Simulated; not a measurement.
## CoO, a known structure type with other elements, at an estimated volume

```yaml
crystal:
  lattice:
    - [0.00000, 2.26284, 2.26284]
    - [2.26284, 0.00000, 2.26284]
    - [2.26284, 2.26284, 0.00000]
  atoms:
    - { symbol: Co, position: [0.00000, 0.00000, 0.00000] }
    - { symbol: O, position: [0.25000, 0.25000, 0.25000] }
```

Method: PBE, with U_eff = 6.98 eV on Co d (all-electron-ortho-atomic projectors), collinear spin; PAW, plane waves to 420 eV, 9×9×9 Γ-centred mesh, gaussian occupations (width 0.0701 eV), atoms fixed.

Magnetic state (reached from a saved solution, and it need not be the lowest): Co1 up.

- Electronic structure: The gap is 0.80 eV, direct at the points sampled. A semilocal functional usually gives too small a gap.
- Stress: The pressure is 16.6 GPa (compression positive), so with the atoms held at these fractions the cell would first expand.
- Forces: The forces vanish by the symmetry of the sites.
- Contacts: Co–O at 1.96 Å: least valence density 0.62 e/Å³ and ELF 0.16 there. Both are smooth PAW fields, read partly inside the augmentation spheres.
- Moments: Co1 +2.79 μB of spin moment in Bader basins; net size 3.00 μB a cell.

Origin: a known structure type with other elements, at an estimated volume, so it need not be a known compound. Caveats: atoms or cell far from equilibrium; gaps of Fe, Co and Ni magnets come out low on these datasets.

It took 15 s on 1 thread of AMD EPYC 9R45 (Zen 5) (shared host), peak memory 0.41 GiB, starting from a saved density. The time holds forces, stress, Bader, DOS, bands, ELF.
